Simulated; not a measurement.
input.yaml

```yaml
crystal:
  lattice:
    - [-2.2274745855, 2.2274745855, 2.2274745855]
    - [2.2274745855, -2.2274745855, 2.2274745855]
    - [2.2274745855, 2.2274745855, -2.2274745855]
  atoms:
    - { symbol: Eu, position: [0.0, 0.0, 0.0], spin: 7.31 }
hamiltonian:
  xc: r2scan
  pseudopotentials:
    kind: paw
    paw:
      Eu: "pseudopotentials/Eu.paw"
basis:
  ecutwfc: 500
  fft_grid_basis: typed
kpoints:
  mp_grid: { grid: [10, 10, 10], shift: [0, 0, 0] }
magnetization:
  spin_polarized: true
scf:
  occupations: { method: cold, width: 1.0 }
  lower_state_search: "off"
output:
  stress: true
  write_density: true
  write_potential: true
  elf: true
  volumetric_format: npy
```

Terminal output

```
band count auto-derived: 18, from the close of a first SCF at 17 (N_el = 17.0; filled up to band 9; 17 by the electrons, moments and atoms)
Engine: dft, aarch64-unknown-linux-gnu
Pseudopotentials: kind: paw
Pseudopotential: Eu, paw, valence charge 17, recommended cutoff 500 eV (meta_gga) 
Functional definition: r2SCAN
  parameter k0 = 0.174
  parameter k1 = 0.065
  parameter a1 = 4.9479
  exchange = r2scan_x(k0 = k0, k1 = k1, a1 = a1)
  correlation = r2scan_c
Crystal: 1 atoms, lattice volume = 44.208 Å³
Basis set: ecut = 500 eV, 1061 PW (Γ), exchange–correlation on 120×120×120 points (64 copies of the dense FFT grid, shifted against one another)
Bands: 17, of which v1, the nominal top of the filled ones, is band 9 counted from 1 (8 counted from 0)
Symmetry: 48 space group operations
Space group: Im-3m (ITA 229), of the structure as read, at distance tolerance 3.5e-5 Å
Magnetic group: BNS 229.140 (UNI 1642), of the structure as read, at distance tolerance 3.5e-5 Å
k-points: 47 of 1000
Non-local potential: Eu, projectors of the file, l = 0: 3, l = 1: 2, l = 2: 2, l = 3: 3
PAW form: soft (Blöchl's): semilocal exchange-correlation on the pseudo side does not see the compensation charge
PAW frozen core: Eu, regenerated for the run's functional (the file was generated under x = pbe(κ = 0.804, μ = 0.2195149727645171), c = pbe(β = 0.06672455060314922))
PAW one-centre angular grid: Eu, 2702 points (default); XC on 160 Gauss nodes
Initial density: superposition of atomic densities (chi_scale 0.1, normalization cell)
Starting moments: Σ|m| = 7.31 μB on 1 of 1 site
Initial wavefunctions: pseudopotential atomic-orbital guess
Functional: x = r2scan, c = r2scan; τ floored in thin density (d = 2e-4 eV/Å³)
SCF iter   1: F=—  HF=-8776.415712 eV  |F-HF|=—  |Δ(HF+E_count)|=         —  Δρ=3.37e-1 (↑3.37e-1 ↓2.26e-1)  dr2=5.29e0  dr2_τ=3.03e-1  dr2_m=3.21e1  M=8.341 μB ∫|m|=8.341 μB  β_m=1.00  ethr=3.10e-3  ⟨swp⟩=4.5  Hψ=6205  notcnv=0
spin=Collinear: Kerker preconditioning applied to the charge; magnetization (m = ρ↑ − ρ↓) channel mixes plain (no charge-response kernel on spin).
SCF iter   2: F=—  HF=-8768.292634 eV  |F-HF|=—  |Δ(HF+E_count)|=    8.12e0  S|Δr|=    0.00e0  Δρ=2.41e-2 (↑1.08e-2 ↓2.41e-2)  dr2=3.13e-1  dr2_τ=6.23e-2  dr2_m=4.37e-2  M=7.853 μB ∫|m|=7.853 μB  β_m=0.30  ethr=3.10e-3  ⟨swp⟩=2.6  Hψ=4185  notcnv=0  κ⁻¹=1.0e0(r=1)
SCF iter   3: F=—  HF=-8773.678334 eV  |F-HF|=—  |Δ(HF+E_count)|=    5.39e0  S|Δr|=    0.00e0  Δρ=9.63e-2 (↑9.63e-2 ↓1.30e-2)  dr2=2.94e0  dr2_τ=5.69e-3  dr2_m=1.15e0  M=8.297 μB ∫|m|=8.297 μB  β_m=1.00  ethr=1.84e-3  ⟨swp⟩=2.0  Hψ=3325  notcnv=0  κ⁻¹=3.8e-5(r=2)
...
  k-point 2 ↑: bands = ["-34.6543", "-12.7613", "-12.6653", "-12.6230", "4.5917", "7.3888", "7.5517", "7.5633", "7.5785", "7.8785", "7.9022", "7.9160", "9.9225", "9.9440", "11.4481", "11.7830", "12.1786"]
  k-point 46 ↓: bands = ["-30.8255", "-10.1346", "-10.1346", "-10.1346", "8.8337", "8.8337", "13.5455", "13.5455", "13.5455", "13.9447", "14.1318", "14.1318", "14.1318", "15.5322", "15.5322", "15.5322", "15.7051"]
Of that result alone: this state was not tested for a lower state beside it, because cold or Methfessel-Paxton smearing, or corrected tetrahedra, fill the levels in a way that the test cannot read (fill_not_monotonic; see scf.lower_state_search)
Bands: 18, of which v1, the nominal top of the filled ones, is band 9 counted from 1 (8 counted from 0)
Initial density: handed on by an earlier stage of this run
Starting moments: Σ|m| = 7.31 μB on 1 of 1 site; this step starts from the density that it was given
iter 1 solved again at ethr=4.37e-8 eV; its pass at ethr=3.10e-3 eV (dr2=7.43e-6 eV) is discarded
SCF iter   1: F=—  HF=-8779.726869 eV  |F-HF|=—  |Δ(HF+E_count)|=         —  Δρ=9.80e-6 (↑9.80e-6 ↓1.16e-6)  dr2=3.17e-8  dr2_τ=6.94e-11  dr2_m=9.12e-9  M=7.878 μB ∫|m|=7.878 μB  β_m=1.20  ethr=4.37e-8  ⟨swp⟩=4.8  Hψ=13293  notcnv=0
spin=Collinear: Kerker preconditioning applied to the charge; magnetization (m = ρ↑ − ρ↓) channel mixes plain (no charge-response kernel on spin).
SCF iter   2: F=-8779.726869 eV  HF=-8779.726869 eV  |F-HF|=4.85e-8  |Δ(HF+E_count)|=   1.19e-7  S|Δr|=    0.00e0  Δρ=1.48e-5 (↑1.48e-5 ↓4.46e-6)  dr2=4.94e-8  dr2_τ=4.28e-10  dr2_m=3.66e-8  M=7.878 μB ∫|m|=7.878 μB  ethr=1.87e-10  ⟨swp⟩=9.3  Hψ=10029  notcnv=0
SCF 2 converged in 2 iterations: F = -8779.726869 eV  dr2 = 4.94e-8
this state was not tested for a lower state beside it, because cold or Methfessel-Paxton smearing, or corrected tetrahedra, fill the levels in a way that the test cannot read (fill_not_monotonic; see scf.lower_state_search)
SCF converged after 35 iterations (33 of them on 17 bands)
Magnetization: 7.8783 μB (12.4391 up, 4.5609 down)
Absolute magnetization: 7.8783 μB (∫|ρ↑−ρ↓|, with the PAW one-centre terms)
Spin contamination: 0.0098 ħ² per cell (⟨S²⟩ above its minimum at these occupations)
Per-site moments (μB) at R_I (Å): [(7.301454744254467, 1.5914659012949504)]
Free energy (F): -8779.726869 eV
Harris-Foulkes:  -8779.726869 eV  (|F-HF|=4.85e-8)
Internal energy: -8780.113494 eV  (E = F + TS)
E sigma→0 (E₀):  -8779.855744 eV
Entropy (-TS):   0.386625 eV (386.625 meV/atom)
Fermi energy:    8.649299 eV
--- Per-component energies (eV) ---
  E_band       = -65.538442
  E_kinetic    = 350.353163
  E_local      = -2195.079324  (includes V_loc(G=0)·N_el)
  E_nonlocal   = 471.325513
  E_hartree    = 869.361464
  E_xc         = -169.875478
  E_vxc        = -224.287151  (∫ρ·V_xc dr)
  E_paw        = -6406.722690  (= ΣΔE_a)
  E_vpaw       = -219.866584  (= ΣTr[D̂ρ^β])
  E_aug_tail   = 0.000000  (compensation charges beyond the density's cutoff)
  E_vtau       = 13.305894  (kinetic-family band-sum trace: ∫τ·v_τ [+ j·A + Jᵃ·Aᵃ] dr)
  E_ewald      = -1699.756886
  E_core_change = 0.280744  (= ΣΔE_core)
  E_smearing   = 0.386625  (= −TS)
  E_closure    = 0.000000  (closes the sum)
  Σ components = -8779.726869   (vs F -8779.726869, Δ=0.00e0)
--- Stress (GPa, compression-positive) ---
       -0.527545       0.000000      -0.000000
        0.000000      -0.527545       0.000000
        0.000000       0.000000      -0.527545
  P = ⅓ Tr σ = -0.5275 GPa (-5.275 kbar)
--- Band table (eV; the first three rows and the last of 94) ---
  k-point 0 ↑: bands = ["-34.6645", "-12.6221", "-12.6221", "-12.6221", "3.7209", "7.4378", "7.5847", "7.5847", "7.5847", "7.8847", "7.8847", "7.8847", "10.5307", "10.5307", "10.5307", "12.1088", "12.1088", "18.0087"]
  k-point 1 ↑: bands = ["-34.6617", "-12.6612", "-12.6341", "-12.6224", "3.9502", "7.4229", "7.5749", "7.5793", "7.5819", "7.8827", "7.8885", "7.8923", "10.3544", "10.4217", "10.7683", "11.8798", "12.1171", "18.2118"]
  k-point 2 ↑: bands = ["-34.6543", "-12.7613", "-12.6653", "-12.6230", "4.5917", "7.3887", "7.5516", "7.5632", "7.5784", "7.8784", "7.9020", "7.9158", "9.9224", "9.9439", "11.4480", "11.7830", "12.1786", "18.2744"]
  k-point 46 ↓: bands = ["-30.8257", "-10.1347", "-10.1347", "-10.1347", "8.8337", "8.8337", "13.5454", "13.5454", "13.5454", "13.9445", "14.1317", "14.1317", "14.1317", "15.5322", "15.5322", "15.5322", "15.7050", "15.7050"]
```

Launched by

```sh
dft run input.yaml --threads 2 --pin off --max-ram 5120MiB --backend cpu --events-out ev --progress --plain --runs-dir out
```

On 2 threads of Arm Neoverse V2 (shared host) this took about 16 s of wall time and 29 s of CPU time, with 0.46 GiB at the peak.

Open f shells have many self-consistent states, so the state found may not be the lowest.
